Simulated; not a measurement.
# SnTe: pressure up to the limit of the methods

The task here is to estimate one member of a computed series from the others.

Program: an electronic-structure code. Level of theory: DFT r²SCAN, with the methods named in each step. These are calculated values, not measurements.

## The structure to begin with

Symmetry: F-43m, No. 216, cubic system. Conventional cell: a = 7.160 Å, b = 7.160 Å, c = 7.160 Å, α = 90.00°, β = 90.00°, γ = 90.00°. Sn (site symmetry -43m) is surrounded by 4 Te at 3.10 Å. Te (site symmetry -43m) has 4 Sn at 3.10 Å in its first shell of neighbours.

As a file:

```
CELL_PARAMETERS angstrom
0.00000 3.58012 3.58012
3.58012 0.00000 3.58012
3.58012 3.58012 0.00000
ATOMIC_POSITIONS crystal
Sn 0.00000 0.00000 0.00000
Te 0.25000 0.25000 0.25000
```

Whether this phase is the stable one at these pressures isn't tested.

Atoms are numbered in the order of the input: Sn1, Te2.

The first run:

input.yaml reads:

```yaml
crystal:
  lattice:
    - [0.0, 3.5801184605, 3.5801184605]
    - [3.5801184605, 0.0, 3.5801184605]
    - [3.5801184605, 3.5801184605, 0.0]
  atoms:
    - { symbol: Sn, position: [0.0, 0.0, 0.0] }
    - { symbol: Te, position: [0.25, 0.25, 0.25] }
kpoints:
  mp_grid: { grid: [12, 12, 12] }
  band_path:
    path:
      - [0.0, 0.0, 0.0]
      - [-0.5, -0.5, 0.0]
      - [-0.375, -0.375, 0.25]
      - [-0.375, 0.0, 0.375]
      - [0.0, 0.0, 0.0]
      - [0.0, 0.0, 0.5]
      - [-0.5, -0.25, 0.25]
      - [-0.5, -0.5, 0.0]
    npoints: 14
scf:
  occupations: { method: fermi_dirac, width: 0.1 }
hamiltonian:
  xc: r2scan
  pseudopotentials: { kind: all_electron, lapw: { basis_error: 0.001 } }
output:
  forces: true
  stress: true
  eigenvalues: true
  populations: true
  dos: { projected: true, de: 0.2, e_range: [-14, 8] }
```

Run with:

```sh
> dft run input.yaml --threads 1 --pin off --max-ram 2048MiB --backend cpu --events-out ev --progress --plain --runs-dir out
```

Among the steps run: The reference volume, LAPW; Volume scaled by 1, crystal datasets; Volume scaled by 0.94, LAPW; Volume scaled by 0.88, LAPW; Volume scaled by 0.8, LAPW; Volume scaled by 0.72, LAPW; Volume scaled by 0.64, LAPW; Volume scaled by 0.55, LAPW; Volume scaled by 0.55, crystal datasets.

One table of the session follows, with a row left open; its other results are not shown here.

| method | volume over the first | volume (Å³/atom) | pressure (GPa) |
| --- | --- | --- | --- |
| LAPW | 1 | 45.887 | 0.03 |
| LAPW | 0.94 | 43.134 | 1.84 |
| LAPW | 0.88 | 40.381 | 4.21 |
| LAPW | 0.8 | 36.710 | 8.63 |
| LAPW | 0.72 | 33.039 | 15.44 |
| LAPW | 0.64 | ? | ? |
| LAPW | 0.55 | 25.238 | 48.76 |
| PAW | 1 | 45.887 | 0.02 |
| PAW | 0.94 | 43.134 | 1.83 |
| PAW | 0.88 | 40.381 | 4.20 |
| PAW | 0.8 | 36.710 | 8.62 |
| PAW | 0.72 | 33.039 | 15.43 |
| PAW | 0.64 | 29.368 | 26.48 |
| PAW | 0.55 | 25.238 | 48.73 |
| PAW (level accurate) | 0.55 | 25.238 | 48.81 |
| PAW (partial_waves polarizable) | 0.72 | 33.039 | 15.43 |
| crystal datasets | 1 | 45.887 | 0.03 |
| crystal datasets | 0.55 | 25.238 | 48.76 |

Estimate the missing values for LAPW, 0.64.

**Answer.** volume (Å³/atom): 29.368; pressure (GPa): 26.50.

Caveats from the session: Warnings in the runs' records: crystal datasets made.

Cost: 19 timed runs behind this (inputs of 2 atoms) took 35 s to 4.3 min of wall time each (median 94 s), on one thread of Intel Xeon at 2.5 GHz (Skylake/Cascade Lake). The hosts were shared, so the times are rough. The program was a development build.
